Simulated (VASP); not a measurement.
# Fe: energy at fixed spin moment, by functional and volume against the source cell

Fe, Im-3m (no. 229), 1 atom in the cell.

| Functional | Volume against the source cell | Cell | Moment at the minimum, by a parabola in the squared moment through the lowest point and its neighbours (muB per cell) | Energy there by the same parabola, against the smallest moment (meV/atom) | Moment left free (muB per cell) | Energy at the first moment above zero (meV/atom) | Time (s) |
|---|---|---|---|---|---|---|---|
| PBE | 1 | as given | 2.34 | -610.6 | 2.28 | -37.2 | 230 |
| LDA | 1 | as given | 2.29 | -487.0 | 2.27 | -24.0 | 206 |
| PBE | 1.06 | volume scaled by 1.06 | 2.46 | -696.7 | 2.49 | -42.1 | 242 |
| LDA | 1.06 | volume scaled by 1.06 | 2.41 | -562.7 | 2.37 | -25.9 | 221 |

## Input of the first row

INCAR.step1:
```
SYSTEM = Fe
PREC = Accurate
ENCUT = 450
EDIFF = 1E-7
NELM = 200
ALGO = Normal
ISMEAR = 1
SIGMA = 0.1
LREAL = .False.
LASPH = .True.
LMAXMIX = 4
LORBIT = 11
LWAVE = .False.
LCHARG = .False.
GGA = PE
ISPIN = 2
ISIF = 2
NUPDOWN = 0.0
MAGMOM = 0
```

INCAR.step2, as INCAR.step1 but for:
```
- NUPDOWN = 0.0
- MAGMOM = 0
+ NUPDOWN = 0.38
+ MAGMOM = 0.375
```

INCAR.step3 to INCAR.step9 change the same tags again: MAGMOM = 0.75, 1.125, 1.5, 1.875, 2.25, 2.625, 3; NUPDOWN = 0.75, 1.12, 1.5, 1.88, 2.25, 2.62, 3.0.

INCAR.step10, as INCAR.step9 but for:
```
- NUPDOWN = 3.0
```

KPOINTS:
```
k-points
0
Gamma
  20 20 20
```

POSCAR:
```
Fe
1.0
   -1.4430000000      1.4430000000      1.4430000000
    1.4430000000     -1.4430000000      1.4430000000
    1.4430000000      1.4430000000     -1.4430000000
Fe
1
Direct
    0.0000000000      0.0000000000      0.0000000000
```

Commands (each step's output is kept before the next begins):
```
cat potpaw_PBE.64/Fe/POTCAR > POTCAR
cp INCAR.step1 INCAR
mpirun -np 4 vasp_std > vasp.out
rm WAVECAR CHG
cp INCAR.step2 INCAR
mpirun -np 4 vasp_std > vasp.out
rm WAVECAR CHG
cp INCAR.step3 INCAR
mpirun -np 4 vasp_std > vasp.out
rm WAVECAR CHG
cp INCAR.step4 INCAR
mpirun -np 4 vasp_std > vasp.out
rm WAVECAR CHG
cp INCAR.step5 INCAR
mpirun -np 4 vasp_std > vasp.out
rm WAVECAR CHG
cp INCAR.step6 INCAR
mpirun -np 4 vasp_std > vasp.out
rm WAVECAR CHG
cp INCAR.step7 INCAR
mpirun -np 4 vasp_std > vasp.out
rm WAVECAR CHG
cp INCAR.step8 INCAR
mpirun -np 4 vasp_std > vasp.out
rm WAVECAR CHG
cp INCAR.step9 INCAR
mpirun -np 4 vasp_std > vasp.out
rm WAVECAR CHG
cp INCAR.step10 INCAR
mpirun -np 4 vasp_std > vasp.out
```

VASP 6.6.1 took 230 s on 4 cores (Intel Xeon 6975P-C (Granite Rapids)), a shared host.
